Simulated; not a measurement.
A single layer of LuSi₂ after relaxation:

```
Lu Si
1.0
     3.72017    0.00000    0.00000
    -1.86008    3.22176    0.00000
     0.00000    0.00000   30.00000
Lu Si
1 2
Cartesian
  0.0000 0.0000 17.1860
  0.0000 2.1478 15.3609
  1.8601 1.0739 14.4531
```

These are results of DFT PBE+D3(BJ), scalar-relativistic, plane waves, PAW, not measurements. Settings: cutoff 420 eV, Γ-centred mesh 15×15×1 on the computed 3-atom cell, Gaussian smearing of 0.10 eV; no spin polarisation. No periodic images along c.

```
Band gap on the sampled k points : none (metal)
Work function                    : 3.61 eV (top face), 4.58 eV (bottom face)
Bader charges (e)                : Lu1 0.89, Si2 -0.90, Si3 0.00
```

Path Γ–M–K–Γ, 16 steps a segment, one row in 4; levels in eV from the Fermi level, bands counted among those of the PAW valence electrons:

```tsv
k (1/Å)	point	band 14	band 15	band 16	band 17	band 18	band 19
0.000	Γ	-1.98	-1.03	-1.03	0.19	1.43	1.43
0.244		-2.37	-1.73	-1.40	0.09	1.25	1.70
0.488		-4.04	-2.03	-1.33	-0.35	0.83	1.90
0.731		-3.61	-2.49	-1.51	-0.20	0.46	1.81
0.975	M	-2.99	-2.65	-2.01	0.08	0.49	1.48
1.116		-3.30	-2.77	-1.93	0.43	0.51	1.47
1.257		-4.12	-2.66	-1.75	0.44	0.78	1.51
1.397		-4.80	-2.48	-1.59	0.43	0.75	1.45
1.538	K	-5.04	-2.35	-1.58	0.49	0.77	1.27
1.820		-4.39	-3.05	-1.17	-0.16	1.03	1.76
2.101		-3.97	-3.07	-1.06	-0.24	1.02	1.75
2.383		-2.59	-1.77	-1.56	0.16	1.20	1.55
2.664	Γ	-1.98	-1.03	-1.03	0.19	1.43	1.43
```

Spin-orbit coupling is left out, which matters for the bands of heavy elements. The sheet is a generated trial structure of the MX2ene type, which may not exist.

The PBE+D3(BJ) single point behind this (3 atoms in its input) took 68 s of wall time on 2 threads of Arm Neoverse V2, with a peak memory of 0.81 GiB. Launch command: `dft run input.yaml --threads 2 --pin off --max-ram 5632MiB --backend cpu --events-out ev --progress --plain --runs-dir out`. The host was shared with other jobs. The program was a development build.
